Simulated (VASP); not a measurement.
Set up this calculation in VASP 6.6.1, as the native input.

```yaml
Task: single point
Functional: PBEsol
Potentials_or_basis: VASP PAW PBE potentials, release 64 (Ga_d, P)
Cutoff: 520 eV
k_mesh: 9 × 9 × 4
Occupations: gaussian, width 0.02 eV
Spin: no spin polarisation
Dipole_correction: no
Further_INCAR_settings: ALGO = Fast; EDIFF = 1e-06; NBANDS = 26
```

The structure of GaP lies in POSCAR:

```
GaP
1.0
    3.8333764138      0.0000000000      0.0000000000
   -1.9166882069      3.3198013566      0.0000000000
    0.0000000000      0.0000000000      6.3181193868
Ga P
2 2
Direct
    0.3333333333      0.6666666667      0.0015431868
    0.6666666667      0.3333333333      0.5015431868
    0.3333333333      0.6666666667      0.3754568132
    0.6666666667      0.3333333333      0.8754568132
```

The cell was built by a generator and needn't be a form met in nature.

One way to write it, as run:

INCAR

```
SYSTEM = GaP
ALGO     = Fast           ! electronic algorithm
EDIFF    = 1E-6           ! SCF threshold, eV
ENCUT    = 520            ! plane-wave cutoff, eV
GGA      = PS             ! functional
ISIF     = 2              ! what is computed and relaxed
ISMEAR   = 0              ! smearing method
LASPH    = .True.         ! aspherical terms in the spheres
LCHARG   = .False.        ! write CHGCAR
LREAL    = .False.        ! projectors in reciprocal space
LWAVE    = .False.        ! write WAVECAR
NBANDS   = 26             ! bands
NELM     = 100            ! most SCF steps
PREC     = Accurate       ! precision mode
SIGMA    = 0.02           ! smearing width, eV
```

KPOINTS

```
k-points
0
Gamma
  9 9 4
  0 0 0
```

Potentials or basis: VASP PAW PBE potentials, release 64 (Ga_d, P).

Run with:

```console
$ cat potpaw_PBE.64/Ga_d/POTCAR potpaw_PBE.64/P/POTCAR > POTCAR
$ mpirun -np 1 vasp_std > vasp.out
```

Results of the run:

```
Pressure               : -0.1 GPa
Band gap on the k mesh : 1.29 eV, direct
```

Caveat: the PAW data sets were made with another functional, which shifts forces and pressure a little; an odd mesh through Γ misses points on the zone boundary, where band edges often lie.

Wall time 92 s on 1 thread of Intel(R) Xeon(R) Platinum 8259CL CPU @ 2.50GHz (Skylake/Cascade Lake), on a shared host, peak memory 0.23 GiB.
